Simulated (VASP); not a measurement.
Input of a VASP 6.6.1 run:

Contents of INCAR:

```
PREC = Accurate ; ENCUT = 520
EDIFF = 1E-6 ; ISMEAR = 0
SIGMA = 0.02 ; LREAL = False
LASPH = True ; NELM = 80
ALGO = Normal ; ISIF = 2
LWAVE = False ; LCHARG = True
GGA = PS ; LELF = True
LVHAR = True
```

Contents of KPOINTS:

```
regular mesh
0
Gamma
  1 1 1
```

Contents of POSCAR:

```
Cl
1.0
   10.0000000000      0.0000000000      0.0000000000
    0.0000000000     10.5000000000      0.0000000000
    0.0000000000      0.0000000000     11.0000000000
Cl
2
Direct
    0.5000000000      0.5000000000      0.4095454500
    0.5000000000      0.5000000000      0.5904545500
```

Potentials or basis: VASP PAW PBE potentials, release 64 (Cl).

Run with:

```console
$ cat potpaw_PBE.64/Cl/POTCAR > POTCAR
$ mpirun -np 1 vasp_std > vasp.out
```

**Question.** Estimate the largest force.

**Answer.** 0.192 eV/Å.

**Question.** Estimate the gap between the frontier levels.

**Answer.** 3.06 eV.

Forces on the atoms (eV/Å):
```
Cl   0.000  0.000  0.192
Cl   0.000  0.000 -0.192
```

Caveat: the PAW data sets were made with another functional, which shifts forces and pressure a little. As with any semilocal functional, this PBEsol gap is likely too small.

Run time: the PBEsol single point behind this (2 atoms in its input) took 1.7 min of wall time on one MPI rank of Intel Xeon Platinum 8488C (Sapphire Rapids). The host was shared, so the time is rough.
